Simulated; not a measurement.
Method: DFT PBE, scalar-relativistic, plane waves, PAW. All cells share a 420 eV cutoff and Γ-centred k meshes spaced at most about 0.3 Å⁻¹ (about 0.25 or finer for metals, 2π included). No spin polarisation.

Each guess is relaxed in cell and atoms at zero pressure, on a coarse mesh first where it starts far from rest and then on a converged one. The steps can't lower the symmetry of the start, but it can rise. Energies are static (0 K, no zero-point motion).

Two unrelaxed guesses for SbO5:

A.

```xyz
6
Lattice="4.0723 0.0000 0.0000 -2.0362 3.5267 0.0000 0.0000 0.0000 5.2432" Properties=species:S:1:pos:R:3 pbc="T T T"
Sb    0.0000    0.0000    0.0000
O     0.0000    2.3512    1.5539
O     0.0000    2.3512    3.6893
O     2.0362    1.1756    3.6893
O     2.0362    1.1756    1.5539
O     0.0000    0.0000    2.6216
```

B.

```xyz
6
Lattice="0.0000 3.3245 3.3245 3.3245 0.0000 3.3245 3.3245 3.3245 0.0000" Properties=species:S:1:pos:R:3 pbc="T T T"
Sb    0.0000    0.0000    0.0000
O     4.9868    4.9868    4.9868
O     4.1557    4.1557    2.4934
O     4.1557    2.4934    4.1557
O     2.4934    4.1557    4.1557
O     2.4934    2.4934    2.4934
```

Problem. Which guess leads to the lower structure, and by how much?

Solution. A ends lower, by 1.12 eV/atom. A: P6/mmm at 12.6 Å³/atom → P6/mmm at 12.6 Å³/atom; B: F-43m at 12.2 Å³/atom → F-43m at 9.9 Å³/atom. Counting O atoms around Sb (those within 1.25 times the shortest such distance or 1.15 times the sum of covalent radii; the shortest distance is added where it is long for a bond), the end of A has Sb 2 and the end of B has Sb 16 from 2.6 Å. The end of A holds O–O pairs (shortest 1.34 Å, as in superoxide); in the end of B the shortest O–O distance is 2.17 Å. End of A. Conventional cell: a = 4.631 Å, c = 4.064 Å. Around Sb lie 2 O at 2.03 Å; around O on a site of symmetry 3m lies 1 O at 1.34 Å; O on a site of symmetry 6/mmm is surrounded by 2 Sb at 2.03 Å. End of B. Conventional cell: a = 6.187 Å. Around Sb lie 16 O at 2.56–2.68 Å; around O on a site of symmetry -43m lie 12 O at 2.57 Å and 4 Sb at 2.68 Å; O on a site of symmetry 3m has 6 O at 2.17–2.21 Å, 3 Sb at 2.56 Å and 3 O at 2.57 Å.

Ends held by symmetry can be saddle points. Even the lowest of the cells shown lies +0.13 eV/atom against the elements. No dispersion correction is applied, so the spacing and binding between layers, chains or molecules are poorly described (P6/mmm), and this can change margins and order among such cells. Spin–orbit coupling, which can matter for Sb, is left out. In P6/mmm, F-43m an odd number of electrons in the primitive cell allows no gap without spin; a larger cell or a magnetic state could open one. A magnetic state wasn't ruled out in cells without spin, among them P6/mmm, F-43m. Some structure types and database cells were kept out of the candidates from the start, so a known form may be missing.
